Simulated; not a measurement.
**Strain and the gap of SrTe (rocksalt)**

SrTe (rocksalt), relaxed with r2SCAN in a plane-wave code. The symmetry is Fm-3m (No. 225, cubic); conventional cell a = 6.706 Å, 37.69 Å³ an atom. Around Sr lie 6 Te at 3.35 Å; around Te lie 6 Sr at 3.35 Å.

The axes x, y and z are those of this cell:
```yaml
crystal:
  lattice:
    - [0.00000, 3.35276, 3.35276]
    - [3.35276, 0.00000, 3.35276]
    - [3.35276, 3.35276, 0.00000]
  atoms:
    - { symbol: Sr, position: [0.00000, 0.00000, 0.00000] }
    - { symbol: Te, position: [0.50000, 0.50000, 0.50000] }
```

Unstrained: With PBE the valence top lies at Γ and the conduction bottom at X, 1.769 eV higher; the smallest vertical gap, at X, is 2.491 eV. With r2SCAN the valence top lies at Γ and the conduction bottom at X, 2.170 eV higher; the smallest vertical gap, at X, is 2.908 eV. The HSE06 gap is indirect, 2.492 eV (Γ to X), below the direct gap of 3.295 eV at X. Meshes: PBE 6×6×6, r2SCAN 6×6×6, HSE06 4×4×4. Strains are changes of length per length, and xy shears are angles. After each strain the atoms were relaxed again with r2SCAN within the symmetry that the strain leaves, so tilts or polar shifts that break it weren't tested; points keep the names that they have in the unstrained zone. Calculated for a static, non-magnetic cell.

Changes of the least gap in eV (an overlap counts as a negative gap):
```
                                                                    strain  volume change (%)  space group     PBE  r2SCAN   HSE06  energy rise, r2SCAN (meV/atom)
                              xy shear, engineering strain (angle) -5.28 %               -0.1         Immm  -0.149  -0.154  -0.158                             5.4
epitaxial -3.98 % in the plane normal to [111], free normal strain +3.36 %               -4.7         R-3m  -0.280  -0.286  -0.297                            24.3
             epitaxial +5.34 % in the xy plane, free normal strain -1.43 %               +9.4       I4/mmm  +0.169  +0.159  +0.183                            49.3
```

Xy shear, engineering strain (angle) -5.28 %. HSE06: the gap goes from 2.492 to 2.334 eV (-0.158 eV); with r2SCAN the top three valence levels at Γ, degenerate before, become 1+1+1 from the top over 260 meV. Stress change with r2SCAN, compression positive: xx +0.02, yy +0.02, zz -0.04, xy +0.87 GPa.

Epitaxial -3.98 % in the plane normal to [111], free normal strain +3.36 %. HSE06: the gap goes from 2.492 to 2.195 eV (-0.297 eV); with r2SCAN the top three valence levels at Γ, degenerate before, become 2+1 from the top over 404 meV. Stress change with r2SCAN, compression positive: xx +1.79, yy +1.79, zz +1.79, xy -0.90, xz -0.90, yz -0.90 GPa.

Epitaxial +5.34 % in the xy plane, free normal strain -1.43 %. HSE06: the gap goes from 2.492 to 2.675 eV (+0.183 eV); with r2SCAN the top three valence levels at Γ, degenerate before, become 1+2 from the top over 22 meV. Stress change with r2SCAN, compression positive: xx -3.41, yy -3.41, zz +0.03 GPa.

Spin-orbit coupling is left out, which matters wherever the heavy atoms make up the band edges.

The meshes of the hybrids are coarse, so their gaps aren't converged to the digits shown.

The splittings at Γ are without spin-orbit coupling, which regroups them where it is of like size or larger.

Wall times with 2 atoms in the input: PBE single point (4 runs), 0.99 to 1.4 s each; r2SCAN single point (4 runs), 2.4 to 3 s each; HSE06 single point (4 runs), 17 to 28 s each. They ran on 2 to 4 threads of Arm Neoverse V1 or Arm Neoverse V2. Launch command of the longest: `dft run input.yaml --threads 2 --pin off --max-ram 2211MiB --backend cpu --events-out ev --progress --plain --runs-dir out`. Each time covers all that its run computed. The hosts were shared, and the program was a development build.
